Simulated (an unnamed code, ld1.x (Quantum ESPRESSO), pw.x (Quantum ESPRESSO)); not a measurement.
# calcium (Ca): does the TM potential hold in the solid?

```
Element                 : calcium
Generator               : ld1.x (Quantum ESPRESSO) 7.5
Type                    : norm-conserving Troullier–Martins (Kleinman–Bylander form)
Functional              : LDA (PW92)
Relativity              : scalar-relativistic
Frozen core             : [Ar]
Valence charge          : 2
Reference configuration : 3d0 4s1.5 4p0 (charge +0.5)
Partial waves           : 4p (bound, empty): rc 4.20 bohr; 3d (bound, empty): rc 3.05 bohr; 4s (bound): rc 3.40 bohr
Local potential         : the s channel
Core correction         : none
```

Atomic tests: cutoffs needed: 6 Ry and 10 Ry (the cutoffs (Ry, on a coarse ladder) from which the occupation-weighted sum of valence levels, in a spherical-Bessel basis at the reference potential, stays within 10 and 1 mRy of its value at 400 Ry) The cutoffs count occupied waves only; the empty 3d level needs 21 Ry at the loose tolerance.; ghost test: no extra level below or beside the all-electron valence levels (p, d, s, f tested) (spherical-Bessel basis up to 400 Ry, 20 bohr box); configuration tests: 1 of 9 tests not solved or not reliable.

Crystal test: fcc Ca in pw.x 7.5, no spin, 11³ k-points, Fermi–Dirac smearing 0.01 Ry, cutoffs 35/140 Ry. The lattice is a test structure that the element need not adopt, and mesh and smearing are coarse.

pw.x input:

```
&control
  calculation='scf', prefix='x', pseudo_dir='./', outdir='./tmp', tstress=.true., disk_io='low'
/
&system
  ibrav=0, nat=1, ntyp=1, ecutwfc=35, ecutrho=140, nbnd=8,
  occupations='smearing', smearing='fd', degauss=0.01
/
&electrons
  conv_thr=1e-09, mixing_beta=0.4, electron_maxstep=70
/
ATOMIC_SPECIES
Ca 1.0 Ca.UPF
CELL_PARAMETERS angstrom
  0.00000000 2.67277160 2.67277160
  2.67277160 0.00000000 2.67277160
  2.67277160 2.67277160 0.00000000
ATOMIC_POSITIONS crystal
Ca 0.0000 0.0000 0.0000
K_POINTS automatic
11 11 11 0 0 0
```

```bash
pw.x < Ca.scf.in > Ca.scf.out
```

Q: How does the run end?

A: It converges; the pressure is -2.24 GPa against -0.01 GPa from all-electron LAPW. The largest radius (4.20 bohr) exceeds half the bond length (3.57 bohr), so the spheres overlap, which is one possible source of error among others. This is a poor potential for the solid. Atomic configuration tests: 1 of 9 tests not solved or not reliable. The log shows:

```
     number of Kohn-Sham states=            8
     kinetic-energy cutoff     =      35.0000  Ry
     charge density cutoff     =     140.0000  Ry
     scf convergence threshold =      1.0E-09
     Exchange-correlation= PW
     number of k points=    56  Fermi-Dirac smearing, width (Ry)=  0.0100
     iteration #  1     ecut=    35.00 Ry     beta= 0.40
     total energy              =      -1.50269570 Ry
     estimated scf accuracy    <       0.00342106 Ry
     iteration #  2     ecut=    35.00 Ry     beta= 0.40
     total energy              =      -1.50416049 Ry
     estimated scf accuracy    <       0.00165708 Ry
     iteration #  3     ecut=    35.00 Ry     beta= 0.40
     total energy              =      -1.50439404 Ry
     estimated scf accuracy    <       0.00003531 Ry
     iteration #  4     ecut=    35.00 Ry     beta= 0.40
     total energy              =      -1.50440540 Ry
     estimated scf accuracy    <       0.00000147 Ry
     iteration #  5     ecut=    35.00 Ry     beta= 0.40
     total energy              =      -1.50440667 Ry
     estimated scf accuracy    <       0.00000015 Ry
     iteration #  6     ecut=    35.00 Ry     beta= 0.40
     total energy              =      -1.50440686 Ry
     estimated scf accuracy    <       0.00000023 Ry
     iteration #  7     ecut=    35.00 Ry     beta= 0.40
     total energy              =      -1.50440688 Ry
     estimated scf accuracy    <          6.2E-09 Ry
     iteration #  8     ecut=    35.00 Ry     beta= 0.40
     the Fermi energy is     1.8993 ev
!    total energy              =      -1.50440688 Ry
     estimated scf accuracy    <          1.5E-10 Ry
     smearing contrib. (-TS)   =      -0.00600842 Ry
     The total energy is F=E-TS. E is the sum of the following terms:
     one-electron contribution =       1.04824441 Ry
     hartree contribution      =       0.00037549 Ry
     xc contribution           =      -0.73152122 Ry
     ewald contribution        =      -1.81549713 Ry
     convergence has been achieved in   8 iterations
          total   stress  (Ry/bohr**3)                   (kbar)     P=      -22.35
```

Run time: one of the runs behind this took 1.5 s of wall time on one thread of Arm Neoverse V1. The machine was shared, so the time is rough.
